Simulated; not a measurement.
An input:

```yaml
crystal:
  lattice:
    - [-1.549327836, 1.549327836, 1.549327836]
    - [1.549327836, -1.549327836, 1.549327836]
    - [1.549327836, 1.549327836, -1.549327836]
  atoms:
    - { symbol: Rh, position: [0.0, 0.0, 0.0], spin: 0.873 }
hamiltonian:
  xc: r2scan
  pseudopotentials:
    kind: paw
    paw:
      Rh: "pseudopotentials/Rh.paw"
basis:
  ecutwfc: 500
  fft_grid_basis: typed
kpoints:
  mp_grid: { grid: [24, 24, 24], shift: [0, 0, 0] }
magnetization:
  spin_polarized: true
scf:
  occupations: { method: fermi_dirac, width: 0.05 }
output:
  stress: true
```

Terminal output

```
Engine: dft, x86_64-unknown-linux-gnu
Pseudopotentials: kind: paw
Pseudopotential: Rh, paw, valence charge 17, recommended cutoff 500 eV (meta_gga) 
Functional definition: r2SCAN
  parameter k0 = 0.174
  parameter k1 = 0.065
  parameter a1 = 4.9479
  exchange = r2scan_x(k0 = k0, k1 = k1, a1 = a1)
  correlation = r2scan_c
Crystal: 1 atoms, lattice volume = 14.876 Å³
Basis set: ecut = 500 eV, 369 PW (Γ), exchange–correlation on 80×80×80 points (64 copies of the dense FFT grid, shifted against one another)
Bands: 13, of which v1, the nominal top of the filled ones, is band 9 counted from 1 (8 counted from 0)
Symmetry: 48 space group operations
Space group: Im-3m (ITA 229), of the structure as read, at distance tolerance 2.5e-5 Å
Magnetic group: BNS 229.140 (UNI 1642), of the structure as read, at distance tolerance 2.5e-5 Å
k-points: 413 of 13824
Non-local potential: Rh, projectors of the file, l = 0: 3, l = 1: 2, l = 2: 2, l = 3: 1
PAW form: soft (Blöchl's): semilocal exchange-correlation on the pseudo side does not see the compensation charge
PAW frozen core: Rh, regenerated for the run's functional (the file was generated under x = pbe(κ = 0.804, μ = 0.2195149727645171), c = pbe(β = 0.06672455060314922))
PAW one-centre angular grid: Rh, 590 points (default); XC on 160 Gauss nodes
Initial density: superposition of atomic densities (chi_scale 0.1, normalization cell)
Starting moments: Σ|m| = 0.873 μB on 1 of 1 site
Initial wavefunctions: pseudopotential atomic-orbital guess
Functional: x = r2scan, c = r2scan; τ floored in thin density (d = 2e-4 eV/Å³)
SCF iter   1: F=—  HF=-6415.331992 eV  |F-HF|=—  |Δ(HF+E_count)|=         —  Δρ=4.72e-2 (↑4.40e-2 ↓4.72e-2)  dr2=1.09e0  dr2_τ=8.69e-3  dr2_m=3.05e-2  M=0.764 μB ∫|m|=0.768 μB  β_m=1.00  ethr=3.10e-3  ⟨swp⟩=5.4  Hψ=60018  notcnv=0
Mixer restart at iter 1: flushing history
SCF iter   2: F=—  HF=-6414.910813 eV  |F-HF|=—  |Δ(HF+E_count)|=   4.21e-1  Δρ=1.50e-2 (↑1.20e-2 ↓1.50e-2)  dr2=7.93e-2  dr2_τ=5.18e-3  dr2_m=4.21e-3  M=0.763 μB ∫|m|=0.792 μB  β_m=1.00  ethr=3.10e-3  ⟨swp⟩=2.8  Hψ=26062  notcnv=0  defer=37  κ⁻¹=1.0e0(r=1)
SCF iter   3: F=—  HF=-6414.923812 eV  |F-HF|=—  |Δ(HF+E_count)|=         —  Δρ=8.87e-3 (↑6.76e-3 ↓8.87e-3)  dr2=1.05e-2  dr2_τ=6.36e-4  dr2_m=3.77e-3  M=0.837 μB ∫|m|=0.877 μB  β_m=1.00  ethr=4.67e-4  ⟨swp⟩=2.6  Hψ=19840  notcnv=0  defer=37
Mixer restart at iter 3: flushing history
SCF iter   4: F=—  HF=-6414.927701 eV  |F-HF|=—  |Δ(HF+E_count)|=   3.89e-3  Δρ=6.33e-3 (↑5.21e-3 ↓6.33e-3)  dr2=4.85e-3  dr2_τ=3.72e-4  dr2_m=1.94e-3  M=0.888 μB ∫|m|=0.932 μB  β_m=1.00  ethr=6.16e-5  ⟨swp⟩=1.5  Hψ=12112  notcnv=0  defer=37  κ⁻¹=1.0e0(r=1)
SCF iter   5: F=—  HF=-6414.932703 eV  |F-HF|=—  |Δ(HF+E_count)|=   5.00e-3  Δρ=3.20e-3 (↑3.20e-3 ↓2.59e-3)  dr2=8.56e-4  dr2_τ=3.21e-5  dr2_m=1.93e-4  M=0.981 μB ∫|m|=1.037 μB  β_m=1.00  ethr=2.85e-5  ⟨swp⟩=2.1  Hψ=19761  notcnv=0  defer=37  κ⁻¹=3.7e-2(r=2)
SCF iter   6: F=—  HF=-6414.932974 eV  |F-HF|=—  |Δ(HF+E_count)|=   2.71e-4  Δρ=1.64e-3 (↑1.64e-3 ↓1.56e-3)  dr2=2.18e-4  dr2_τ=8.22e-6  dr2_m=6.50e-6  M=1.009 μB ∫|m|=1.071 μB  β_m=1.00  ethr=5.04e-6  ⟨swp⟩=2.0  Hψ=18317  notcnv=0  defer=37  κ⁻¹=1.3e-2(r=3)
SCF iter   7: F=—  HF=-6414.933319 eV  |F-HF|=—  |Δ(HF+E_count)|=   3.45e-4  Δρ=8.09e-4 (↑7.43e-4 ↓8.09e-4)  dr2=3.90e-5  dr2_τ=4.97e-6  dr2_m=4.39e-5  M=0.996 μB ∫|m|=1.059 μB  β_m=1.00  ethr=1.28e-6  ⟨swp⟩=2.0  Hψ=18006  notcnv=0  defer=37  κ⁻¹=2.5e-3(r=4)
SCF iter   8: F=—  HF=-6414.933546 eV  |F-HF|=—  |Δ(HF+E_count)|=   2.27e-4  Δρ=3.86e-4 (↑3.86e-4 ↓3.35e-4)  dr2=1.33e-5  dr2_τ=1.51e-6  dr2_m=9.25e-6  M=0.982 μB ∫|m|=1.043 μB  β_m=1.00  ethr=2.30e-7  ⟨swp⟩=2.0  Hψ=17794  notcnv=0  defer=37  κ⁻¹=9.8e-4(r=5)
SCF iter   9: F=—  HF=-6414.933612 eV  |F-HF|=—  |Δ(HF+E_count)|=   6.57e-5  Δρ=1.36e-4 (↑1.36e-4 ↓8.13e-5)  dr2=1.09e-6  dr2_τ=1.03e-7  dr2_m=9.79e-7  M=0.978 μB ∫|m|=1.039 μB  β_m=1.00  ethr=7.82e-8  ⟨swp⟩=2.0  Hψ=17832  notcnv=0  defer=37  κ⁻¹=1.0e-4(r=6)
SCF iter  10: F=—  HF=-6414.933605 eV  |F-HF|=—  |Δ(HF+E_count)|=   6.52e-6  Δρ=4.61e-5 (↑4.04e-5 ↓4.61e-5)  dr2=9.47e-8  dr2_τ=2.52e-8  dr2_m=1.91e-7  M=0.978 μB ∫|m|=1.038 μB  β_m=1.00  ethr=6.42e-9  ⟨swp⟩=2.1  Hψ=17180  notcnv=0  defer=37  κ⁻¹=1.2e-5(r=7)
SCF iter  11: F=—  HF=-6414.933607 eV  |F-HF|=—  |Δ(HF+E_count)|=   1.56e-6  Δρ=3.19e-5 (↑2.40e-5 ↓3.19e-5)  dr2=4.74e-8  dr2_τ=1.05e-8  dr2_m=7.86e-8  M=0.979 μB ∫|m|=1.040 μB  β_m=1.00  ethr=5.57e-10  ⟨swp⟩=2.0  Hψ=17835  notcnv=0  defer=37  κ⁻¹=1.2e-6(r=8)
SCF iter  12: F=—  HF=-6414.933608 eV  |F-HF|=—  |Δ(HF+E_count)|=   1.27e-6  Δρ=9.40e-6 (↑5.16e-6 ↓9.40e-6)  dr2=7.13e-9  dr2_τ=6.29e-10  dr2_m=5.01e-9  M=0.980 μB ∫|m|=1.041 μB  β_m=1.00  ethr=2.79e-10  ⟨swp⟩=2.0  Hψ=18147  notcnv=0  defer=37  κ⁻¹=3.0e-7(r=8)
SCF iter  13: F=—  HF=-6414.933608 eV  |F-HF|=—  |Δ(HF+E_count)|=   1.80e-7  Δρ=5.55e-6 (↑4.47e-6 ↓5.55e-6)  dr2=2.10e-9  dr2_τ=2.40e-10  dr2_m=1.89e-9  M=0.981 μB ∫|m|=1.041 μB  β_m=1.00  ethr=4.19e-11  ⟨swp⟩=2.0  Hψ=18089  notcnv=0  defer=37  κ⁻¹=2.0e-7(r=8)
SCF iter  14: F=—  HF=-6414.933608 eV  |F-HF|=—  |Δ(HF+E_count)|=   5.08e-8  Δρ=1.37e-6 (↑1.37e-6 ↓1.04e-6)  dr2=2.29e-10  dr2_τ=1.61e-11  dr2_m=6.10e-12  M=0.981 μB ∫|m|=1.042 μB  β_m=1.00  ethr=1.24e-11  ⟨swp⟩=2.0  Hψ=18097  notcnv=0  defer=37  κ⁻¹=9.5e-7(r=8)
SCF iter  15: F=-6414.933608 eV  HF=-6414.933608 eV  |F-HF|=1.36e-11  |Δ(HF+E_count)|=   1.71e-9  Δρ=2.86e-7 (↑2.32e-7 ↓2.86e-7)  dr2=1.21e-11  dr2_τ=5.12e-13  dr2_m=3.33e-12  M=0.981 μB ∫|m|=1.042 μB  ethr=1.35e-12  ⟨swp⟩=1.0  Hψ=32097  notcnv=0
SCF 1 converged in 15 iterations: F = -6414.933608 eV  dr2 = 1.21e-11
this state was not tested for a lower state beside it, because the mixer in use, unlike msr1, does not test its closes by its own steps (another_mixer; see scf.mixing.algorithm and scf.lower_state_search)
SCF converged after 15 iterations
Magnetization: 0.9811 μB (8.9905 up, 8.0095 down)
Absolute magnetization: 1.0418 μB (∫|ρ↑−ρ↓|, with the PAW one-centre terms)
Spin contamination: 0.0114 ħ² per cell (⟨S²⟩ above its minimum at these occupations)
Per-site moments (μB) at R_I (Å): [(0.9982393364344587, 1.1069497434322557)]
Free energy (F): -6414.933608 eV
Harris-Foulkes:  -6414.933608 eV  (|F-HF|=1.36e-11)
Internal energy: -6414.921627 eV  (E = F + TS)
E sigma→0 (E₀):  -6414.927618 eV
Entropy (-TS):   -0.011981 eV (-11.981 meV/atom)
Fermi energy:    20.120242 eV
--- Per-component energies (eV) ---
  E_band       = -132.892020
  E_kinetic    = 571.508546
  E_local      = -1662.770420  (includes V_loc(G=0)·N_el)
  E_nonlocal   = 356.750487
  E_hartree    = 584.355344
  E_xc         = -215.830058
  E_vxc        = -312.710050  (∫ρ·V_xc dr)
  E_paw        = -3604.819169  (= ΣΔE_a)
  E_vpaw       = -275.590923  (= ΣTr[D̂ρ^β])
  E_aug_tail   = 0.000611  (compensation charges beyond the density's cutoff)
  E_vtau       = 21.209169  (kinetic-family band-sum trace: ∫τ·v_τ [+ j·A + Jᵃ·Aᵃ] dr)
  E_ewald      = -2443.747009
  E_core_change = -0.369959  (= ΣΔE_core)
  E_smearing   = -0.011981  (= −TS)
  E_closure    = -0.000000  (closes the sum)
  Σ components = -6414.933608   (vs F -6414.933608, Δ=0.00e0)
--- Stress (GPa, compression-positive) ---
       -8.203232      -0.000000      -0.000000
       -0.000000      -8.203232      -0.000000
       -0.000000      -0.000000      -8.203232
  P = ⅓ Tr σ = -8.2032 GPa (-82.032 kbar)
```

Time and hardware: a run of the r2SCAN equation of state behind this took 7.9 s of wall time on 2 threads of Arm Neoverse V2, with a peak memory of 0.33 GiB. The command was `dft run input.yaml --threads 2 --pin off --max-ram 6144MiB --backend cpu --events-out ev --progress --plain --runs-dir out`. The host was shared, so the time is rough. The program was a development build.
